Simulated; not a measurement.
## GdZn (CsCl-type structure)

Computed with an electronic-structure code (plane waves, PAW, 420 eV cutoff): PBE, scalar-relativistic, collinear spin, Γ-centred 10×10×10 mesh, 0.05 eV Gaussian smearing; PAW files: the program's generated set soft_2.

```
Gd Zn
1.0
     3.60620    0.00000    0.00000
     0.00000    3.60620    0.00000
     0.00000    0.00000    3.60620
Gd Zn
1 1
Direct
  0.00000 0.00000 0.00000
  0.50000 0.50000 0.50000
```

The start was a prototype's sites filled with these elements; the Crystallography Open Database holds the compound in this structure.

Magnetic state: ferromagnetic, site spin moments Gd 7.16 μB.

The cell has space group Pm-3m (read at 0.01 Å). In it the stress is 0.00, 0.00, 0.00, 0.00, 0.00, 0.00 GPa and the largest force component 0.000 eV/Å. Each change below starts from this cell, without further relaxation. Stress is in GPa, positive in compression, in the order xx, yy, zz, yz, xz, xy; energies are counted from the cell above and are free energies with the smearing's entropy, which match forces and stress in a metal.

Question: What happens when atom 2 (Zn) is moved by 0.05 Å along x?

Answer: The energy changes by 3.4 meV per cell, and the force on it along the shift is -0.135 eV/Å (−F/u = 2.70 eV/Å²). Stress: 0.02, 0.04, 0.04, 0.00, 0.00, 0.00.
| atom | Fx (eV/Å) | Fy | Fz |
| --- | --- | --- | --- |
| Gd1 | 0.135 | 0.000 | 0.000 |
| Zn2 | -0.135 | 0.000 | 0.000 |
In a harmonic crystal the energy would rise by −½F·u = ½ × 2.70 × 0.05² eV = 3.4 meV, which matches.

Question: What happens when atom 1 (Gd) is moved by 0.08 Å along x?

Answer: The energy changes by 8.6 meV per cell, and the force on it along the shift is -0.217 eV/Å (−F/u = 2.71 eV/Å²). Stress: 0.05, 0.12, 0.12, 0.00, 0.00, 0.00.
| atom | Fx (eV/Å) | Fy | Fz |
| --- | --- | --- | --- |
| Gd1 | -0.217 | 0.000 | 0.000 |
| Zn2 | 0.217 | 0.000 | 0.000 |
In a harmonic crystal the energy would rise by −½F·u = ½ × 2.71 × 0.08² eV = 8.7 meV, which matches.

Question: What stress follows from an engineering strain of 1 % in xx, atoms carried along?

Answer: -0.82, -0.38, -0.38, 0.00, 0.00, 0.00 GPa; the energy changes by 1.2 meV per cell.
The change of the stress over the strain gives a clamped-atom stiffness of about 82 GPa for this component, a secant value that lies under the elastic constant in tension and over it in compression, by several per cent for each per cent of strain.
In a harmonic crystal the energy would rise by V(½Cε² − σ₀ε), with σ₀ the stress of the unstrained cell, = 1.2 meV, which matches.

Question: What stress follows from an engineering strain of 2 % in xz, atoms carried along?

Answer: 0.02, 0.03, 0.02, 0.00, -0.86, 0.00 GPa; the energy changes by 2.6 meV per cell.
The change of the stress over the strain gives a clamped-atom stiffness of about 43 GPa for this component.
In a harmonic crystal the energy would rise by V(½Cε² − σ₀ε), with σ₀ the stress of the unstrained cell, = 2.5 meV, which matches.

Question: All atoms and the cell are disturbed at random:
```xyz
2
Lattice="3.5989 -0.0033 0.0066 -0.0033 3.6298 0.0309 0.0066 0.0309 3.6190" Properties=species:S:1:pos:R:3 pbc="T T T"
Gd    0.0280    0.1292    0.0096
Zn    1.7731    1.6995    1.8186
```
Give the energy change, the stress and the forces.

Answer: 97.0 meV per cell; stress 1.00, 0.01, 0.82, -0.59, -0.18, 0.54 GPa. Spin moments: Gd 7.11 μB.
```
atom  Fx (eV/Å)      Fy      Fz
 Gd1     -0.177  -0.710  -0.002
 Zn2      0.177   0.710   0.002
```

Question: All atoms and the cell are disturbed at random:
```xyz
2
Lattice="3.6362 0.0231 0.0227 0.0231 3.6275 -0.0062 0.0227 -0.0062 3.5684" Properties=species:S:1:pos:R:3 pbc="T T T"
Gd    0.0397   -0.2814   -0.0629
Zn    1.8013    2.1035    1.8553
```
Give the energy change, the stress and the forces.

Answer: 519.7 meV per cell; stress 6.14, 2.08, 6.37, 2.45, -1.52, -2.12 GPa. Spin moments: Gd 7.03 μB.
| atom | Fx (eV/Å) | Fy | Fz |
| --- | --- | --- | --- |
| Gd1 | -0.519 | 1.748 | 0.645 |
| Zn2 | 0.519 | -1.748 | -0.645 |

Without a U the 4f levels of Gd lie too near the Fermi level, so their share of the states there, and what hangs on it, is overstated. Scalar-relativistic only: spin–orbit splittings of the heavy atoms' levels are missing. Site moments are of spin, integrated over atomic spheres. The moments were started parallel, and the real magnetic order may be another.

Time and hardware: 7 timed runs behind this (inputs of 2 atoms) took 15 s to 1.7 min of wall time each (median 21 s), on 2 threads of Arm Neoverse V2. Launch command: `dft run input.yaml --threads 2 --pin off --max-ram 2662MiB --backend cpu --events-out ev --progress --plain --runs-dir out`. The hosts were shared, so the times are rough. The program was a development build.
